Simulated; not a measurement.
Level of theory: DFT PBE, scalar-relativistic, plane waves, PAW. Cutoff 420 eV, Γ-centred meshes of about 0.25 Å⁻¹ or finer for metals and 0.3 Å⁻¹ for insulators (2π included), Gaussian smearing. No spin polarisation.

Relaxed forms of Cd₂SO:

Cell 1.

```
Cd S O
1.0
     6.79581    0.00000    0.00000
     0.00000    7.79686    0.00000
     0.00000    0.00000    6.31530
Cd S O
8 4 4
Direct
  0.94489 0.89511 0.85184
  0.89010 0.35339 0.90611
  0.44489 0.60489 0.85184
  0.39010 0.14661 0.90611
  0.05511 0.10489 0.35184
  0.10990 0.64661 0.40611
  0.55511 0.39511 0.35184
  0.60990 0.85339 0.40611
  0.90394 0.38006 0.49984
  0.40394 0.11994 0.49984
  0.59606 0.88006 0.99984
  0.09606 0.61994 0.99984
  0.07416 0.12804 0.00021
  0.57416 0.37196 0.00021
  0.92584 0.87196 0.50021
  0.42584 0.62804 0.50021
```

Cell 2.

```
Cd S O
1.0
     3.93028    0.00000    0.00000
     0.00000    3.93028    0.00000
     0.00000    0.00000    5.43609
Cd S O
2 1 1
Direct
  0.50000 0.00000 0.70754
  0.00000 0.50000 0.29246
  0.00000 0.00000 0.00000
  0.50000 0.50000 0.50000
```

**Question.** Order them by Kohn–Sham gap, widest first, and say which is lowest in energy.

**Answer.** Gaps on the mesh: 0.48 eV for cell 1, none for cell 2. Lowest in energy is cell 1; cell 2 lies 44 meV/atom higher. The lowest form also has the widest gap. Counting O or S atoms around Cd (for each partner element, those within 1.25 times its shortest distance or 1.15 times the sum of covalent radii, where it is the nearest in units of that sum or under 1.3): cell 1 (Pna2_1, 20.9 Å³/atom) has Cd 4; cell 2 (P-4m2, 21.0 Å³/atom) has Cd 4.

Gaps are read on each cell's k mesh and can be smaller between its points; Kohn–Sham gaps at this level usually fall short of measured ones, and a small gap can close altogether. The zero gap of P-4m2 may come from the functional, which often closes small gaps. Trial moments fell under 0.15 μB along the way in P-4m2; another start might hold them. With atoms moved at random, cell 1 and cell 2 came back. Some types were kept out of the candidates beforehand, so the set may lack a known form.

Wall times, where recorded: PBE single point (2 runs, 4 atoms), 6.1 to 6.3 s each; PBE cell relaxation (2 runs, 4 to 16 atoms), 46 s to 5 min each. They ran on one thread of AMD EPYC 9R45 (Zen 5). Launch command: `dft run input.yaml --threads 1 --pin off --max-ram 2560MiB --backend cpu --events-out ev --progress --plain --runs-dir out`. Each time covers all that its run computed. The hosts were shared, and the program was a development build.
